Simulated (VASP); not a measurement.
**SnS in VASP: how settings move the PBE single point**

The PBE single point of SnS in the zincblende structure, under +0.3 % biaxial strain in x and y, z held is repeated with altered inputs. Which of them can be trusted? This is a trial cell built on a prototype, not taken from a measured structure, and it needn't be the compound's ground state.

Program: VASP 6.6.1. PAW datasets, plane waves. Note: simulated data, non-magnetic, for a generated structure that need not be the stable one.

## 1. The system as given

The cell comes from an earlier relaxation with r2SCAN in another program, then strained, with the atoms relaxed again.

The symmetry is I-4m2 (No. 119, tetragonal); conventional cell a = 4.597 Å, c = 6.480 Å, 34.23 Å³ an atom. Near Sn stand 4 S at 2.81 Å; near S stand 4 Sn at 2.81 Å.

Structure file:

```
CELL_PARAMETERS angstrom
0.00000 3.25049 3.24013
3.25049 0.00000 3.24013
3.25049 3.25049 0.00000
ATOMIC_POSITIONS crystal
Sn 0.00000 0.00000 0.00000
S 0.25000 0.25000 0.25000
```

## 2. The reference run

INCAR

```
ENCUT = 520.000000
SIGMA = 0.020000
EDIFF = 1.00e-07
GGA = PE
PREC = Accurate
IBRION = -1
ISIF = 2
ISMEAR = -1
NBANDS = 17
NELM = 120
NSW = 0
LASPH = .TRUE.
LCHARG = .FALSE.
LWAVE = .FALSE.
LREAL = .FALSE.
```

KPOINTS

```
KPOINTS created by Atomic Simulation Environment
0
Gamma
8 8 8
0 0 0
```

POSCAR

```
Sn S
 1.0000000000000000
     0.0000000000000000    3.2504939641999999    3.2401255623999998
     3.2504939641999999    0.0000000000000000    3.2401255623999998
     3.2504939641999999    3.2504939641999999    0.0000000000000000
 Sn  S
   1   1
Cartesian
  0.0000000000000000  0.0000000000000000  0.0000000000000000
  1.6252469820999997  1.6252469820999997  1.6200627811999999
```

A file KPOINTS_OPT adds named points for the levels; it doesn't enter the self-consistent loop.

Potentials: the recommended PBE PAW datasets, 20 valence electrons.

On the command line:

```console
> mpirun -np 1 vasp_std
```

## 3. Variant 1

Changes to INCAR since step 2:

```diff
@@ -3,3 +3,2 @@
 EDIFF = 1.00e-07
-GGA = PE
 PREC = Accurate
@@ -15 +14,3 @@
 LREAL = .FALSE.
+BMIX = 0.5
+METAGGA = TPSS
```

KPOINTS is that of step 2.

POSCAR is that of step 2.

What does the calculation give? Wanted: for each run, changed; ending; energy change; pressure; electronic steps; usable.

The runs gave:

| run | changed | ending | energy change (meV/atom) | pressure (GPa) | gap on the mesh (eV; negative: overlap) | electronic steps | time | usable |
| --- | --- | --- | --- | --- | --- | --- | --- | --- |
| ref. | – | converged | 0 | 0.5 | 0.11 | 14 | 1.8 min | yes |
| 1 | BMIX = 0.5, METAGGA = TPSS | converged | – | 0.5 | 0.22 | 16 | 5.5 min | yes |

The altered input gave usable results.

Timing: of two timed runs behind this (inputs of 2 atoms), the shorter took 1.8 min of wall time and the longer 5.5 min, on one MPI rank of Intel Xeon Platinum 8488C. For example: PBE single point, 1.8 min. The hosts were shared with other jobs, which can slow a run.
